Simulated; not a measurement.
Method: HSE06, scalar-relativistic; no spin polarisation; PAW, 420 eV, Γ-centred 6×6×6 mesh, 0.05 eV Gaussian smearing; PAW files: the program's generated set soft_2.

A crystal of composition XS, relaxed at this level of theory, gives this pattern between 10° and 80°.

Cu Kα1 powder pattern (kinematic, no thermal factors).
| 2θ (°) | relative intensity |
| --- | --- |
| 26.34 | 68 |
| 30.51 | 100 |
| 43.69 | 72 |
| 51.74 | 34 |
| 54.23 | 25 |
| 63.51 | 12 |
| 69.98 | 14 |
| 72.08 | 32 |

Q: Which lattice and cell does the pattern come from?

A: Cubic, space group Fm-3m (No. 225), a = 5.855 Å, b = 5.855 Å, c = 5.855 Å, α = 90.00°, β = 90.00°, γ = 90.00°. The line positions fix the lattice at most, not the space group, and lines under 1 % of the strongest aren't listed; this is the group of the computed cell.

A compound XS has these computed properties.

```
Band gap                                     : zero (metallic)
Density of states at the Fermi level         : about 0.5 states/(eV·atom)
f electrons (orthogonalised atomic orbitals) : X 0.17
Bulk modulus (Birch–Murnaghan)               : 87 GPa
Pressure derivative B0′                      : 4.5
```

Sites: X on 4b, S on 4a.

Q: Which element is X?
A. Ba
B. Ce
C. La
D. Cs

A: C. X is La, so the compound is LaS.

The start was a prototype's sites filled with these elements; the Crystallography Open Database holds the compound in this structure.

These numbers lack spin–orbit coupling. The cell is a metal with an odd number of electrons, and spin polarisation wasn't tried. Pressures of hybrids are less tightly converged. For a metal under a hybrid functional this mesh is coarse.

Time and hardware: 5 of the runs behind this (HSE06 single point; inputs of 2 atoms) needed 21 s to 3.1 min of wall time each (median 25 s), on 4 threads of Intel Xeon Platinum 8259CL (Skylake/Cascade Lake). Launch command: `dft run input.yaml --threads 4 --pin off --max-ram 8192MiB --backend cpu --events-out ev --progress --plain --runs-dir out`. The hosts were shared, and the program was a development build.
